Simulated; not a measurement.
# Two states of BaCrF6

```yaml
crystal:
  lattice:
    - [3.81386, 2.05890, 2.28795]
    - [-3.73095, 1.90141, 2.30030]
    - [-0.09494, -4.12527, 2.44081]
  atoms:
    - { symbol: Ba, position: [0.50877, 0.49801, 0.49132] }
    - { symbol: F, position: [0.25170, 0.88334, 0.25069] }
    - { symbol: F, position: [0.25847, 0.24863, 0.89488] }
    - { symbol: F, position: [0.89792, 0.26233, 0.24128] }
    - { symbol: F, position: [0.73109, 0.11547, 0.74744] }
    - { symbol: F, position: [0.09862, 0.74759, 0.72965] }
    - { symbol: F, position: [0.72146, 0.76633, 0.09951] }
    - { symbol: Cr, position: [0.98061, 0.00857, 0.97986] }
```

Level: r2SCAN; 500 eV; 4×4×4 (shifted by 0.5, 0.5, 0 steps) mesh; fermi-dirac occupations (width 0.1 eV); the program, fixed geometry.

State A: Cr8 up (collinear spin). State B: no moments (no spin polarisation).

Q: Which state is lower, and how do they differ?

A: State A is lower by 199.1 meV an atom at zero smearing; in free energy at this smearing B lies +179.5 meV an atom from A.

| state | free energy (meV/atom) | largest moment in a small sphere (μB) | net moment (μB/cell) | gap on mesh (eV) | pressure (GPa) | largest force (eV/Å) |
| --- | --- | --- | --- | --- | --- | --- |
| A | 0.0 | 1.51 | 2.00 | 0.72 | 6.9 | 3.27 |
| B | 179.5 | 0.00 | 0.00 | metal | 6.3 | 3.59 |

Origin: a strained cell with displaced atoms, so it need not be a known compound. Caveats: an odd or shifted mesh can miss the band edges, so this level's true gap may be smaller; atoms or cell far from equilibrium; the Fermi level lies in a narrow band between gaps, which spin or distortion may split; the k mesh is coarse if the cell is a metal.

Timing: of two timed runs behind this (inputs of 8 atoms), the shorter needed 2 min of wall time and the longer 3.7 min, on one thread (processor not recorded). The program was a development build.
